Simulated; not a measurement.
**Is this ScAl3 structure stable?**

The cell was found from a structure generator's guess, not taken from experiment.

Level of theory: DFT PBE, scalar-relativistic, plane waves, PAW. Plane waves to 420 eV, a 12×12×12 mesh through Γ for the 4-atom cell and 0.10 eV Gaussian smearing; no spin polarisation.

```cif
data_structure
_symmetry_space_group_name_H-M 'P 1'
_symmetry_Int_Tables_number 1
_cell_length_a 4.1057
_cell_length_b 4.1057
_cell_length_c 4.1057
_cell_angle_alpha 90.000
_cell_angle_beta 90.000
_cell_angle_gamma 90.000
_cell_volume 69.21
loop_
_atom_site_label
_atom_site_type_symbol
_atom_site_fract_x
_atom_site_fract_y
_atom_site_fract_z
_atom_site_occupancy
Sc1 Sc 0.00000 0.00000 0.00000 1
Al1 Al 0.00000 0.50000 0.50000 1
Al2 Al 0.50000 0.00000 0.50000 1
Al3 Al 0.50000 0.50000 0.00000 1
```

Formation energies are uncorrected and refer to the elements' standard structures at the same level.

Problem. These tests were run: energy against the elements; phonons on a 2×2×2 q mesh. What do they show?

Solution.

```json
{"test": "energy against the elements", "result": "−0.45 eV/atom"}
{"test": "phonons on a 2×2×2 q mesh", "result": "no imaginary mode on the mesh"}
```

It fails none of these tests. Other phases of the system weren't compared here, so this isn't yet thermodynamic stability.

The run for the phonons used a 12×12×12 k mesh and Fermi–Dirac smearing of 0.15 eV.

Wall times, where recorded: PBE single point (2 runs, 4 atoms), 1.2 to 4.9 s each; PBE cell relaxation (2 runs, 4 atoms), 6.8 to 26 s each; PBE phonon run, 11 min. They ran on one thread of Intel Xeon Platinum 8259CL (Skylake/Cascade Lake). This isn't a like-for-like benchmark. The hosts were shared, and the program was a development build.
